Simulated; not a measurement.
## BiF3-type GdCl₃

The computed numbers are results of PBE, scalar-relativistic (collinear spin) in a plane-wave PAW code at 420 eV, Γ-centred 10×10×10 mesh, 0.05 eV Gaussian smearing; PAW files: the program's generated set soft_2.

Space group Fm-3m (No. 225). a = 6.985 Å, b = 6.985 Å, c = 6.985 Å, α = 90.00°, β = 90.00°, γ = 90.00°
| atom | site | symmetry | x | y | z |
| --- | --- | --- | --- | --- | --- |
| Gd | 4a | m-3m | 0.0000 | 0.0000 | 0.0000 |
| Cl | 4b | m-3m | 0.5000 | 0.0000 | 0.0000 |
| Cl | 8c | -43m | 0.2500 | 0.7500 | 0.7500 |

This is a trial structure; measured cells of the compound in the Crystallography Open Database are in space group P63/m.

Magnetic state: ferromagnetic, site spin moments Gd 6.88 μB.

The cell above was scaled in volume, its shape and atoms being fixed by the lattice's symmetry. Energies are counted from the cell above.

Cell and atoms are those of this level's equilibrium.

The elastic tensor shows that this structure is mechanically unstable.

| V (Å³/atom) | ΔE (meV/atom) | P (GPa) | gap on the mesh (eV) | largest moment (μB) |
| --- | --- | --- | --- | --- |
| 20.12 | 13.3 | 3.9 | 0.90 | 6.89 |
| 20.44 | 6.8 | 2.7 | 0.85 | 6.88 |
| 20.87 | 1.6 | 1.2 | 0.79 | 6.88 |
| 21.30 | 0.0 | 0.0 | 0.74 | 6.88 |
| 21.72 | 1.6 | -1.2 | 0.69 | 6.88 |
| 22.15 | 6.1 | -2.2 | 0.64 | 6.88 |
| 22.79 | 17.5 | -3.5 | 0.58 | 6.87 |
| 23.43 | 33.7 | -4.6 | 0.52 | 6.86 |

Task: What do the points give for the equilibrium volume, the bulk modulus and its pressure derivative (third-order Birch–Murnaghan)?

Result: V0 = 21.29 Å³/atom, B0 = 60 GPa, B0′ = 4.7.

B0·V0 = 60.2 GPa × 21.29 Å³ = 8.00 eV/atom sets the scale: near the minimum ΔE ≈ ½ B0 V0 x², with x = V/V0 − 1, and a pressure of 0.6 GPa squeezes the volume by about 1 %. At the ends of the curve: x = −5.5 % predicts 11.9 meV/atom and the run gives 13.3; x = +10.0 % predicts 40.4 meV/atom and the run gives 33.7. The curve is steeper than the parabola on the compressed side and flatter on the expanded side: the bulk modulus rises with pressure.

Semilocal functionals without a U place occupied f levels too high and empty ones too low, so gaps that touch them come out too small. For elements this heavy, spin–orbit coupling would shift levels and gaps; it isn't included here. Site moments are of spin, integrated over atomic spheres. The moments were started parallel, and the real magnetic order may be another.

Time and hardware: 8 of the runs behind this (inputs of 4 atoms) took 13 to 35 s of wall time each (median 14 s), on 2 threads of Arm Neoverse V2. Launch command: `dft run input.yaml --threads 2 --pin off --max-ram 2662MiB --backend cpu --events-out ev --progress --plain --runs-dir out`. The hosts were shared with other jobs. The program was a development build.
